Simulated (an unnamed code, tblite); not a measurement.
## A script for MgS (GFN1-xTB)

These are simulated results from tblite 0.8.0, not measurements. The cell was built from a prototype and was relaxed with r2SCAN in plane waves (unnamed code). It may be hypothetical. It is a single sheet, repeated along a and b, with vacuum along c. All runs are without spin polarisation.

In-plane lattice: a = 4.077 Å, b = 4.077 Å, γ = 120.0°; thickness between the outer nuclei 0.00 Å. Mg is surrounded by 3 S at 2.35 Å; S is surrounded by 3 Mg at 2.35 Å.

tblite solves periodic systems at the zone centre alone, so the script builds a cluster of 3×3×1 conventional cells (18 atoms), which folds in a coarse mesh of k points.

The script, run.py:

```python
import json
from ase import Atoms
from ase.build import make_supercell
from ase.units import Bohr, GPa, Hartree
from tblite.interface import Calculator

atoms = Atoms(['Mg', 'S'],
              cell=[[4.07691, -0.0, -0.0], [-2.038455, 3.530707, 0.0], [-0.0, 0.0, 24.6]],
              scaled_positions=[[0.333333, 0.666667, 0.333338], [0.666667, 0.333333, 0.333329]],
              pbc=True)
cluster = make_supercell(atoms, [[3, 0, 0], [0, 3, 0], [0, 0, 1]])
calc = Calculator('GFN1-xTB', cluster.numbers, cluster.positions / Bohr, lattice=cluster.cell[:] / Bohr, periodic=cluster.pbc)
calc.set('temperature', 0.02 / Hartree)
calc.set('max-iter', 150)
res = calc.singlepoint()
levels = res.get('orbital-energies') * Hartree
nv = round(res.get('orbital-occupations').sum() / 2)
cells = len(cluster) // len(atoms)
out = {'energy_per_cell': res.get('energy') * Hartree / cells, 'homo': levels[nv - 1], 'lumo': levels[nv],
       'stress': (-res.get('virial') * Hartree / cluster.get_volume() / GPa).tolist(), 'charges': res.get('charges')[:len(atoms)].tolist(), 'electrons': 2 * nv / cells}
json.dump(out, open('results.json', 'w'))
for key, value in out.items():
    print(key, value)
```

Command: `python run.py`.

What it printed:

```
------------------------------------------------------------
  cycle        total energy    energy error   density error
------------------------------------------------------------
      1     -39.44857548037  -3.9506476E+01   9.1825118E-01
      2     -40.41190809673  -9.6333262E-01   3.3389095E-01
      3     -40.44165930713  -2.9751210E-02   2.0558435E-01
      4     -40.44751307910  -5.8537720E-03   8.9844988E-03
      5     -40.44781848553  -3.0540643E-04   2.0972548E-04
      6     -40.44781860641  -1.2087229E-07   3.5704864E-05
      7     -40.44781860705  -6.3906214E-10   1.3561681E-06
------------------------------------------------------------

energy_per_cell -122.29346732887842
homo -9.955846059065372
lumo -9.266791795142149
stress [[-0.5452999995017602, 5.721600329227207e-06, 2.3716168529985665e-09], [5.721600329193728e-06, -0.5452919099312383, -1.439992984062698e-09], [2.3716168530020688e-09, -1.4399929840643614e-09, 0.0062712098641528186]]
charges [0.4289639311208684, -0.4289644682611066]
electrons 8.0
```

The cycle table is in hartree for the whole cluster, and the lines after it are in eV (the energy for one cell). The printed stress is in GPa and positive in compression, and the pressure is its mean diagonal, here averaged over the vacuum too.

GFN1-xTB gives a gap of 0.69 eV. On the same cell, plane-wave PBE (unnamed code, 12×12×1 k points and the special points) gives a gap of 3.43 eV and r2SCAN a gap of 4.11 eV; on shared hosts these took about 8.9 and 23 core-seconds on the 2-atom cell. Semilocal gaps usually lie below measured ones. xTB was fitted to molecules, so gaps, charges and pressures of solids can be far off, and the gap also depends on the size of the cluster.

xTB was fitted mostly to molecules, and a small cluster samples few k points, so gaps, pressures and kinks along a curve can be far from a solid's.
